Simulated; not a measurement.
input.yaml

```yaml
crystal:
  lattice:
    - [0.0, 2.7541742068, 2.7541742068]
    - [2.7541742068, 0.0, 2.7541742068]
    - [2.7541742068, 2.7541742068, 0.0]
  atoms:
    - { symbol: Ir, position: [0.125, 0.125, 0.125] }
    - { symbol: Ir, position: [0.875, 0.875, 0.875] }
hamiltonian:
  xc: pbesol
  pseudopotentials:
    kind: paw
    paw:
      Ir: "pseudopotentials/Ir.paw"
basis:
  ecutwfc: 420
  fft_grid_basis: typed
kpoints:
  mp_grid: { grid: [16, 16, 16], shift: [0, 0, 0] }
magnetization:
  spin_polarized: false
scf:
  occupations: { method: fermi_dirac, width: 0.1 }
```

Terminal output

```
Warning: the record states the generating functional pbe (its physics header spells it `PBE`), which answers neither for hamiltonian.xc's functional nor for the pbesol family's — results may be inconsistent (PPs are generated against a specific XC)
Engine: dft, aarch64-unknown-linux-gnu
Pseudopotentials: kind: paw
Pseudopotential: Ir, paw, valence charge 17, recommended cutoff 420 eV (normal) 
Functional definition: PBEsol
  exchange = pbesol_x
  correlation = pbesol_c
Crystal: 2 atoms, lattice volume = 41.783 Å³
Basis set: ecut = 420 eV, 869 PW (Γ)
Bands: 21, of which v1, the nominal top of the filled ones, is band 17 counted from 1 (16 counted from 0)
Symmetry: 48 space group operations
Space group: Fd-3m (ITA 227), of the structure as read, at distance tolerance 3.5e-5 Å
k-points: 145 of 4096
Non-local potential: Ir, projectors of the file, l = 0: 3, l = 1: 2, l = 2: 2, l = 3: 1
PAW form: soft (Blöchl's): semilocal exchange-correlation on the pseudo side does not see the compensation charge
PAW frozen core: Ir, regenerated for the run's functional, and the local potential with it (the file was generated under x = pbe(κ = 0.804, μ = 0.2195149727645171), c = pbe(β = 0.06672455060314922))
PAW one-centre angular grid: Ir, 590 points (default); XC on 64 Gauss nodes
Initial density: superposition of atomic densities (neutral atoms: chi_scale 0, normalization atom), corrected by the library's trained network
Initial wavefunctions: pseudopotential atomic-orbital guess
Functional: x = pbesol(κ = 0.804, μ = 0.12345679012345678), c = pbesol(β = 0.046)
SCF iter   1: F=—  HF=-23595.683710 eV  |F-HF|=—  |Δ(HF+E_count)|=         —  Δρ=9.22e-3  dr2=8.89e-3  ethr=1.77e-3  ⟨swp⟩=5.2  Hψ=12674  notcnv=0
SCF iter   2: F=—  HF=-23595.686330 eV  |F-HF|=—  |Δ(HF+E_count)|=   2.62e-3  Δρ=1.58e-3  dr2=5.54e-4  ethr=2.62e-5  ⟨swp⟩=2.5  Hψ=6376  notcnv=0
SCF iter   3: F=—  HF=-23595.686139 eV  |F-HF|=—  |Δ(HF+E_count)|=   1.91e-4  Δρ=4.51e-4  dr2=3.89e-5  ethr=1.63e-6  ⟨swp⟩=2.4  Hψ=5311  notcnv=0
SCF iter   4: F=—  HF=-23595.686185 eV  |F-HF|=—  |Δ(HF+E_count)|=   4.62e-5  Δρ=1.23e-4  dr2=4.34e-6  ethr=1.14e-7  ⟨swp⟩=2.0  Hψ=4226  notcnv=0
SCF iter   5: F=—  HF=-23595.686191 eV  |F-HF|=—  |Δ(HF+E_count)|=   5.60e-6  Δρ=1.78e-5  dr2=1.15e-7  ethr=1.28e-8  ⟨swp⟩=2.0  Hψ=4235  notcnv=0
SCF iter   6: F=-23595.686191 eV  HF=-23595.686191 eV  |F-HF|=3.97e-9  |Δ(HF+E_count)|=   1.32e-7  Δρ=4.63e-6  dr2=1.61e-8  ethr=2.94e-10  ⟨swp⟩=2.0  Hψ=6034  notcnv=0
SCF 1 converged in 6 iterations: F = -23595.686191 eV  dr2 = 1.61e-8
SCF converged after 6 iterations
Free energy (F): -23595.686191 eV
Harris-Foulkes:  -23595.686191 eV  (|F-HF|=3.97e-9)
Internal energy: -23595.620433 eV  (E = F + TS)
E sigma→0 (E₀):  -23595.653312 eV
Entropy (-TS):   -0.065758 eV (-32.879 meV/atom)
Fermi energy:    15.827613 eV
--- Per-component energies (eV) ---
  E_band       = -502.266268
  E_kinetic    = 1239.661245
  E_local      = -3595.890067  (includes V_loc(G=0)·N_el)
  E_nonlocal   = 155.351132
  E_hartree    = 1381.299113
  E_xc         = -528.598544
  E_vxc        = -593.566373  (∫ρ·V_xc dr)
  E_paw        = -18178.306436  (= ΣΔE_a)
  E_vpaw       = -470.427157  (= ΣTr[D̂ρ^β])
  E_aug_tail   = 0.000112  (compensation charges beyond the density's cutoff)
  E_ewald      = -4069.667556
  E_core_change = 0.530570  (= ΣΔE_core)
  E_smearing   = -0.065758  (= −TS)
  E_closure    = -0.000000  (closes the sum)
  Σ components = -23595.686191   (vs F -23595.686191, Δ=0.00e0)
```

Run time: the run behind this (2 atoms in its input) needed 1.8 s of wall time on 2 threads (processor not recorded). The program was a development build.
